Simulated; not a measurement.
Crystal: CrF2.

```
Cr F
1.0
     3.03648    0.00000    0.00000
    -1.51824    2.62967    0.00000
     0.00000    0.00000    9.79695
Cr F
2 4
Direct
  0.00000 0.00000 0.00000
  0.00000 0.00000 0.50000
  0.33333 0.66667 0.12600
  0.33333 0.66667 0.62600
  0.66667 0.33333 0.37400
  0.66667 0.33333 0.87400
```

Measurements of this composition are mostly on another form, of space group No. 14.

The cell isn't the ideal one: another cell of the same crystal, with 6 atoms.

Alike in all runs: program unnamed; functional PBEsol; potentials or basis built-in PAW; cutoff 420 eV (not typed: the program's choice for these potentials); k mesh 8 × 8 × 2; occupations fermi-dirac, width 0.05 eV.

Starts and where they ended:

| start | free energy over the lowest (meV/atom) | net moment (μB) | site or absolute moments (μB) | gap |
| --- | --- | --- | --- | --- |
| no spin polarisation | 398.2 | - | - | none (metal or under the smearing width) |
| collinear spin, ferromagnetic start of up to 3 μB | 0.0 | 8.00 | Cr +3.23; F +0.06 | none (metal or under the smearing width) |
| collinear spin, antiferromagnetic start of up to 4.5 μB | 1.4 | 0.00 | Cr +3.23, -3.23; F +0.06, -0.06 | none (metal or under the smearing width) |

Allowing spin polarisation gains 398 meV/atom. A still lower state may exist.

Caveats: the cell is far from rest, so the order of the states can change on relaxing; semilocal functionals often make such compounds metallic where correlation or magnetic order opens a gap, which also shifts bond lengths; forces of over 1 eV/Å show positions far from the minimum, so gaps and moduli don't describe the material at rest; the magnetic or orbital state may not be the lowest (some runs).

Time and hardware: 3 timed runs behind this (PBEsol single point; inputs of 6 atoms) needed 2.3 to 6.7 s of wall time each, on 2 threads of Arm Neoverse V1. Launch command: `dft run input.yaml --threads 2 --pin off --max-ram 5632MiB --backend cpu --events-out ev --progress --plain --runs-dir out`. The hosts were shared, and the program was a development build.
